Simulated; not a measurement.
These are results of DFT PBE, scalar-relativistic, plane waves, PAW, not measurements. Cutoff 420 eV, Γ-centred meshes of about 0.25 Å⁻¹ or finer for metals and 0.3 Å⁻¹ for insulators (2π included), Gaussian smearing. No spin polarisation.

All energies are static (0 K, no zero-point motion).

Compare these two cells of Cd3SnO, each relaxed at this level.

A.

```
CELL_PARAMETERS angstrom
3.15375 0.00000 0.00000
0.00000 3.15375 0.00000
0.00000 0.00000 10.50600
ATOMIC_POSITIONS crystal
Cd 0.00000 0.00000 0.19507
Cd 0.50000 0.50000 0.97712
Cd 0.50000 0.50000 0.41896
Sn 0.00000 0.00000 0.71291
O 0.00000 0.00000 0.50760
```

B.

```
CELL_PARAMETERS angstrom
3.28477 0.00000 0.00000
0.00000 3.28477 0.00000
0.00000 0.00000 10.07653
ATOMIC_POSITIONS crystal
Cd 0.00000 0.00000 0.20850
Cd 0.00000 0.00000 0.79150
Cd 0.50000 0.50000 0.00000
Sn 0.00000 0.00000 0.50000
O 0.50000 0.50000 0.50000
```

Question: Which arrangement of the elements on these sites is preferred, and by what margin?

Answer: A is lower, by 37 meV/atom. The two share one framework of sites and differ in which element sits where. A has space group P4mm (No. 99), 20.9 Å³/atom and no gap on its mesh; B has space group P4/mmm (No. 123), 21.7 Å³/atom and no gap. Counting Cd or Sn atoms around O (for each partner element, those within 1.25 times its shortest distance or 1.15 times the sum of covalent radii, where it is the nearest in units of that sum or under 1.3), A has O 5 and B has O 4. The denser one is the lower, and pressure would at first widen the difference. In A, Cd on its first site is surrounded by 12 Cd at 3.15–3.24 Å and 1 O at 3.28 Å; around Sn lie 1 O at 2.16 Å, 4 Sn at 3.15 Å and 4 Cd at 3.56 Å; around O lie 1 Sn at 2.16 Å, 4 Cd at 2.42 Å, 4 O at 3.15 Å and 1 Cd at 3.28 Å; 2 more sites not described. In B, Cd on a site of symmetry 4mm is surrounded by 1 Sn at 2.94 Å and 8 Cd at 3.13–3.28 Å; around Sn lie 4 O at 2.32 Å and 2 Cd at 2.94 Å; O has 4 Sn at 2.32 Å; 1 more site not described. Both come from trial cells of a structure search.

A has imaginary phonons (to 27i cm⁻¹ on its k mesh, which matters in a metal), so it may be a saddle point. Other cells relaxed within their symmetry can be saddle points.

Wall-clock times, where recorded: PBE cell relaxation (2 runs, 5 atoms), 2.3 to 2.7 min each on one thread; PBE phonon run, 11 min on 3 threads. They ran on Intel Xeon Platinum 8259CL (Skylake/Cascade Lake). Launch command of the longest: `dft run input.yaml --threads 3 --pin off --max-ram 7680MiB --backend cpu --events-out ev --progress --plain --runs-dir out`. Each time covers all that its run computed. The hosts were shared with other jobs. The program was a development build.
